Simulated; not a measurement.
input.yaml

```yaml
crystal:
  lattice:
    - [-2.3779608602, 1.9487095284, 1.7398730606]
    - [1.9487095284, -2.3779608602, 1.7398730606]
    - [4.2699383604, 4.2699383604, -2.526047661]
  atoms:
    - { symbol: "Y", position: [0.9583425147, 0.0416574853, 1.0] }
    - { symbol: "Y", position: [0.7916574853, 0.2083425147, 0.5] }
hamiltonian:
  xc: revpbe
  pseudopotentials:
    kind: paw
    paw:
      "Y": "pseudopotentials/Y.paw"
basis:
  ecutwfc: 420
  fft_grid_basis: typed
kpoints:
  mp_grid: { grid: [13, 13, 6], shift: [0, 0, 0] }
magnetization:
  spin_polarized: false
scf:
  occupations: { method: fermi_dirac, width: 0.1 }
  lower_state_search: "off"
output:
  stress: true
  write_density: true
  write_potential: true
  elf: true
  volumetric_format: npy
```

Output

```
Engine: dft, aarch64-unknown-linux-gnu
Pseudopotentials: kind: paw
Pseudopotential: Y, paw, valence charge 11, recommended cutoff 420 eV (normal) 
Functional definition: revPBE
  parameter kappa = 1.245
  parameter beta = 0.06672455060314922
  exchange = pbe_x(kappa = kappa, mu = beta*pi^2/3)
  correlation = pbe_c(beta = beta)
Crystal: 2 atoms, lattice volume = 59.596 Å³
Basis set: ecut = 420 eV, 1141 PW (Γ)
Bands: 15, of which v1, the nominal top of the filled ones, is band 11 counted from 1 (10 counted from 0)
Symmetry: 4 space group operations
Space group: C2/c (ITA 15), of the structure as read, at distance tolerance 3.9e-5 Å
k-points: 280 of 1014
Non-local potential: Y, projectors of the file, l = 0: 3, l = 1: 2, l = 2: 2, l = 3: 1
PAW form: soft (Blöchl's): semilocal exchange-correlation on the pseudo side does not see the compensation charge
PAW frozen core: Y, regenerated for the run's functional, and the local potential with it (the file was generated under x = pbe(κ = 0.804, μ = 0.2195149727645171), c = pbe(β = 0.06672455060314922))
PAW one-centre angular grid: Y, 590 points (default); XC on 64 Gauss nodes
Initial density: superposition of atomic densities (neutral atoms: chi_scale 0, normalization atom), corrected by the library's trained network
Initial wavefunctions: pseudopotential atomic-orbital guess
Functional: x = revpbe(κ = 1.245, μ = 0.2195149727645171), c = pbe(β = 0.06672455060314922)
SCF iter   1: F=—  HF=-7706.940960 eV  |F-HF|=—  |Δ(HF+E_count)|=         —  Δρ=2.12e-3  dr2=2.38e-3  ethr=1.77e-3  ⟨swp⟩=4.4  Hψ=18445  notcnv=0
SCF iter   2: F=—  HF=-7706.941600 eV  |F-HF|=—  |Δ(HF+E_count)|=   6.40e-4  Δρ=1.45e-3  dr2=1.09e-3  ethr=1.08e-5  ⟨swp⟩=2.2  Hψ=8985  notcnv=0
SCF iter   3: F=—  HF=-7706.942053 eV  |F-HF|=—  |Δ(HF+E_count)|=   4.53e-4  Δρ=3.04e-4  dr2=5.72e-5  ethr=4.96e-6  ⟨swp⟩=2.1  Hψ=5279  notcnv=0
SCF iter   4: F=—  HF=-7706.942034 eV  |F-HF|=—  |Δ(HF+E_count)|=   1.87e-5  Δρ=1.90e-4  dr2=1.22e-5  ethr=2.60e-7  ⟨swp⟩=2.4  Hψ=6201  notcnv=0
SCF iter   5: F=—  HF=-7706.942035 eV  |F-HF|=—  |Δ(HF+E_count)|=   1.01e-6  Δρ=3.14e-5  dr2=3.92e-7  ethr=5.56e-8  ⟨swp⟩=2.0  Hψ=6808  notcnv=0
SCF iter   6: F=-7706.942035 eV  HF=-7706.942035 eV  |F-HF|=2.52e-8  |Δ(HF+E_count)|=   1.14e-7  Δρ=9.92e-6  dr2=4.13e-8  ethr=4.55e-10  ⟨swp⟩=8.0  Hψ=26381  notcnv=0
SCF 1 converged in 6 iterations: F = -7706.942035 eV  dr2 = 4.13e-8
SCF converged after 6 iterations
Free energy (F): -7706.942035 eV
Harris-Foulkes:  -7706.942035 eV  (|F-HF|=2.52e-8)
Internal energy: -7706.828481 eV  (E = F + TS)
E sigma→0 (E₀):  -7706.885258 eV
Entropy (-TS):   -0.113554 eV (-56.777 meV/atom)
Fermi energy:    10.549480 eV
--- Per-component energies (eV) ---
  E_band       = -213.795838
  E_kinetic    = 613.066890
  E_local      = -1155.987620  (includes V_loc(G=0)·N_el)
  E_nonlocal   = 99.537391
  E_hartree    = 367.200479
  E_xc         = -347.959498
  E_vxc        = -399.136423  (∫ρ·V_xc dr)
  E_paw        = -5659.879198  (= ΣΔE_a)
  E_vpaw       = -105.670336  (= ΣTr[D̂ρ^β])
  E_aug_tail   = 0.000006  (compensation charges beyond the density's cutoff)
  E_ewald      = -1622.703493
  E_core_change = -0.103437  (= ΣΔE_core)
  E_smearing   = -0.113554  (= −TS)
  E_closure    = 0.000000  (closes the sum)
  Σ components = -7706.942035   (vs F -7706.942035, Δ=0.00e0)
--- Stress (GPa, compression-positive) ---
        5.977114       0.065545      -0.004055
        0.065545       5.977114      -0.004055
       -0.004055      -0.004055       5.911208
  P = ⅓ Tr σ = 5.9551 GPa (59.551 kbar)
--- Band table (eV; the first three rows and the last of 280) ---
  k-point 0: bands = ["-31.8948", "-31.7810", "-12.3238", "-11.6656", "-11.6653", "-11.5431", "-11.5429", "-11.5011", "5.7801", "8.5730", "11.7722", "12.3879", "12.3897", "12.7747", "13.0878"]
  k-point 1: bands = ["-31.8873", "-31.7887", "-12.2723", "-11.6574", "-11.6572", "-11.5603", "-11.5514", "-11.5512", "5.9818", "8.4820", "11.5553", "12.2819", "12.2836", "12.5765", "12.9123"]
  k-point 2: bands = ["-31.8666", "-31.8098", "-12.1291", "-11.7186", "-11.6352", "-11.6350", "-11.5740", "-11.5738", "6.5445", "8.0785", "11.3413", "12.0854", "12.1977", "12.1994", "12.5692"]
  k-point 279: bands = ["-31.7860", "-31.7860", "-12.2374", "-12.2374", "-11.7201", "-11.7201", "-11.7016", "-11.7016", "8.7657", "8.7657", "10.6098", "10.6098", "12.1716", "12.1716", "13.5362"]
```

Time and hardware: the revPBE equation of state behind this (2 atoms in its input) took 8.8 s on 2 threads of Arm Neoverse V1. The host was shared, so the time is rough. The program was a development build.
